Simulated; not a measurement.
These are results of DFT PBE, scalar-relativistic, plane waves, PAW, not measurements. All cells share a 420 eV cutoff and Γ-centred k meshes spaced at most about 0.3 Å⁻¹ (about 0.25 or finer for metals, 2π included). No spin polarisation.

Temperature and zero-point effects are left out.

Two relaxed structures of Sc₂InSb₃:

A.

Space group P-3m1 (No. 164). a = 4.184 Å, b = 4.184 Å, c = 10.659 Å, α = 90.00°, β = 90.00°, γ = 120.00°
```tsv
atom	site	symmetry	x	y	z
Sc	2d	3m.	0.6667	0.3333	0.6577
In	1a	-3m.	0.0000	0.0000	0.0000
Sb	2d	3m.	0.3333	0.6667	0.8211
Sb	1b	-3m.	0.0000	0.0000	0.5000
```

B.

Space group P-4m2 (No. 115). a = 4.213 Å, b = 4.213 Å, c = 8.462 Å, α = 90.00°, β = 90.00°, γ = 90.00°
```
atom  site  symmetry       x       y       z
  Sc    2g      2mm.  0.0000  0.5000  0.7085
  In    1a      -4m2  0.0000  0.0000  0.0000
  Sb    1b      -4m2  0.5000  0.5000  0.0000
  Sb    2g      2mm.  0.0000  0.5000  0.3506
```

Question: Which would you expect to be lower, and how large is the difference?

Answer: A is lower, by 23 meV/atom. A has Sc and In ordered on rock salt sites, space group P-3m1 (No. 164), 26.9 Å³/atom and no gap on its mesh; B has space group P-4m2 (No. 115), 25.0 Å³/atom and no gap. Counting Sb atoms around In and Sc (those within 1.25 times the shortest such distance or 1.15 times the sum of covalent radii; a plus sign parts nearer from farther groups), A has Sc 6, In 6 and B has Sc 7, In 4+4. The lower one is the more open, so pressure narrows the difference. In A, around Sc lie 6 Sb at 2.94–2.98 Å; In is surrounded by 6 Sb at 3.08 Å; around Sb on a site of symmetry 3m lie 3 Sc at 2.98 Å and 3 In at 3.08 Å; 1 more site not described. In B, around Sc lie 5 Sb at 3.02–3.03 Å, 2 In at 3.24 Å and 2 Sb at 3.24 Å; around In lie 4 Sb at 2.98 Å, 4 Sc at 3.24 Å and 4 Sb at 3.64 Å; Sb on a site of symmetry -4m2 has 4 In at 2.98 Å, 4 Sc at 3.24 Å and 4 Sb at 3.64 Å; 1 more site not described. Both come from invented guesses. The lowest form computed isn't among them: it has Sc and In ordered on rock salt sites, space group I4/mmm (No. 139), 27.2 Å³/atom and lies 27 meV/atom below the best shown.

The k mesh leaves some 4 meV/atom of noise in the energy of each metallic cell. Spin–orbit coupling, which can matter for Sb, is left out. Cells relaxed within their symmetry can be saddle points. Some candidate types were left out of the draw beforehand, so a known form may be missing.
